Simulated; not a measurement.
An input:

```yaml
crystal:
  lattice:
    - [-1.5003707444, 1.5003707444, 1.5003707444]
    - [1.5003707444, -1.5003707444, 1.5003707444]
    - [1.5003707444, 1.5003707444, -1.5003707444]
  atoms:
    - { symbol: Zn, position: [0.0, 0.0, 0.0] }
hamiltonian:
  xc: pbe
  pseudopotentials:
    kind: paw
    paw:
      Zn: "pseudopotentials/Zn.paw"
basis:
  ecutwfc: 420
  fft_grid_basis: typed
kpoints:
  mp_grid: { grid: [16, 16, 16], shift: [0, 0, 0] }
magnetization:
  spin_polarized: false
scf:
  occupations: { method: fermi_dirac, width: 0.1 }
  lower_state_search: "off"
output:
  stress: true
```

and its output:

```
Engine: dft, x86_64-unknown-linux-gnu
Pseudopotentials: kind: paw
Pseudopotential: Zn, paw, valence charge 12, recommended cutoff 420 eV (normal) 
Functional definition: PBE
  parameter kappa = 0.804
  parameter beta = 0.06672455060314922
  exchange = pbe_x(kappa = kappa, mu = beta*pi^2/3)
  correlation = pbe_c(beta = beta)
Crystal: 1 atoms, lattice volume = 13.510 Å³
Basis set: ecut = 420 eV, 249 PW (Γ)
Bands: 10, of which v1, the nominal top of the filled ones, is band 6 counted from 1 (5 counted from 0)
Symmetry: 48 space group operations
Space group: Im-3m (ITA 229), of the structure as read, at distance tolerance 2.4e-5 Å
k-points: 145 of 4096
Non-local potential: Zn, projectors of the file, l = 0: 2, l = 1: 2, l = 2: 3, l = 3: 1
PAW form: soft (Blöchl's): semilocal exchange-correlation on the pseudo side does not see the compensation charge
PAW one-centre angular grid: Zn, 590 points (default); XC on 64 Gauss nodes
Initial density: superposition of atomic densities (neutral atoms: chi_scale 0, normalization atom), corrected by the library's trained network
Initial wavefunctions: pseudopotential atomic-orbital guess
Functional: x = pbe(κ = 0.804, μ = 0.2195149727645171), c = pbe(β = 0.06672455060314922)
SCF iter   1: F=—  HF=-3318.890920 eV  |F-HF|=—  |Δ(HF+E_count)|=         —  Δρ=1.91e-3  dr2=2.85e-4  ethr=1.77e-3  ⟨swp⟩=4.8  Hψ=9410  notcnv=0
SCF iter   2: F=—  HF=-3318.891092 eV  |F-HF|=—  |Δ(HF+E_count)|=   1.72e-4  Δρ=1.03e-3  dr2=6.08e-5  ethr=2.38e-6  ⟨swp⟩=2.1  Hψ=3515  notcnv=0
SCF iter   3: F=—  HF=-3318.891050 eV  |F-HF|=—  |Δ(HF+E_count)|=   4.26e-5  Δρ=2.79e-4  dr2=3.66e-6  ethr=5.07e-7  ⟨swp⟩=2.0  Hψ=2293  notcnv=0  defer=1
SCF iter   4: F=—  HF=-3318.891059 eV  |F-HF|=—  |Δ(HF+E_count)|=   9.06e-6  Δρ=3.89e-5  dr2=1.00e-7  ethr=3.05e-8  ⟨swp⟩=2.3  Hψ=2293  notcnv=0  defer=1
iter 5 did not close the SCF: its close was put off for the readings that it lacked (scf_convergence_deferred on its scf_iter line)
SCF iter   5: F=-3318.891059 eV  HF=-3318.891059 eV  |F-HF|=3.57e-9  |Δ(HF+E_count)|=   1.32e-7  Δρ=5.58e-6  dr2=7.33e-10  ethr=8.34e-10  ⟨swp⟩=2.0  Hψ=2307  notcnv=0  defer=1
SCF iter   6: F=-3318.891059 eV  HF=-3318.891059 eV  |F-HF|=3.82e-11  |Δ(HF+E_count)|=   4.03e-9  Δρ=4.72e-7  dr2=9.40e-12  ethr=6.11e-12  ⟨swp⟩=1.9  Hψ=4899  notcnv=0
SCF 1 converged in 6 iterations: F = -3318.891059 eV  dr2 = 9.40e-12
SCF converged after 6 iterations
Free energy (F): -3318.891059 eV
Harris-Foulkes:  -3318.891059 eV  (|F-HF|=3.82e-11)
Internal energy: -3318.880886 eV  (E = F + TS)
E sigma→0 (E₀):  -3318.885972 eV
Entropy (-TS):   -0.010172 eV (-10.172 meV/atom)
Fermi energy:    13.202635 eV
--- Per-component energies (eV) ---
  E_band       = 68.175135
  E_kinetic    = 132.233773
  E_local      = -1452.391232  (includes V_loc(G=0)·N_el)
  E_nonlocal   = 610.079350
  E_hartree    = 611.182597
  E_xc         = -138.580579
  E_vxc        = -53.781692  (∫ρ·V_xc dr)
  E_paw        = -1824.027075  (= ΣΔE_a)
  E_vpaw       = -390.329997  (= ΣTr[D̂ρ^β])
  E_aug_tail   = -0.000383  (compensation charges beyond the density's cutoff)
  E_ewald      = -1257.377339
  E_smearing   = -0.010172  (= −TS)
  E_closure    = 0.000000  (closes the sum)
  Σ components = -3318.891059   (vs F -3318.891059, Δ=0.00e0)
--- Stress (GPa, compression-positive) ---
       11.958277      -0.000000      -0.000000
       -0.000000      11.958277      -0.000000
       -0.000000       0.000000      11.958277
  P = ⅓ Tr σ = 11.9583 GPa (119.583 kbar)
```

The PBE equation of state behind this needed 1.8 s on one thread (processor not recorded). The program was a development build.
